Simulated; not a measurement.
# SiAgRu₃: rattling a relaxed structure

Computed with DFT PBE, scalar-relativistic, plane waves, PAW. Settings: cutoff 420 eV, Γ-centred mesh 8×8×8 on the computed 5-atom cell, Gaussian smearing of 0.10 eV; no spin polarisation.

The cell below (5 atoms, Pm-3m (No. 221)) is relaxed within its symmetry. It is a trial structure, and others of SiAgRu₃ can lie lower.

```
CELL_PARAMETERS angstrom
4.39428 0.00000 0.00000
0.00000 4.39428 0.00000
0.00000 0.00000 4.39428
ATOMIC_POSITIONS crystal
Si 0.50000 0.50000 0.50000
Ag 0.00000 0.00000 0.00000
Ru 0.00000 0.50000 0.50000
Ru 0.50000 0.00000 0.50000
Ru 0.50000 0.50000 0.00000
```

For the test it was strained at random by about 1.5 %, the atoms were moved at random (σ = 0.10 Å), and all was relaxed without symmetry on a coarse k mesh of 6×6×6 with 0.1 eV smearing. The unmoved cell, run with the same settings, is the reference; differences of a few meV/atom aren't resolved.

(1) Does it come back?

## Answers

(1) It doesn't return. The energy falls by 528 meV/atom on that mesh, the volume changes by -10.3 %, and the end has space group Pm (No. 6) at a loose tolerance.

Cost: 3 runs of about 19 core-minutes in all, on Arm Neoverse V1 (shared hosts).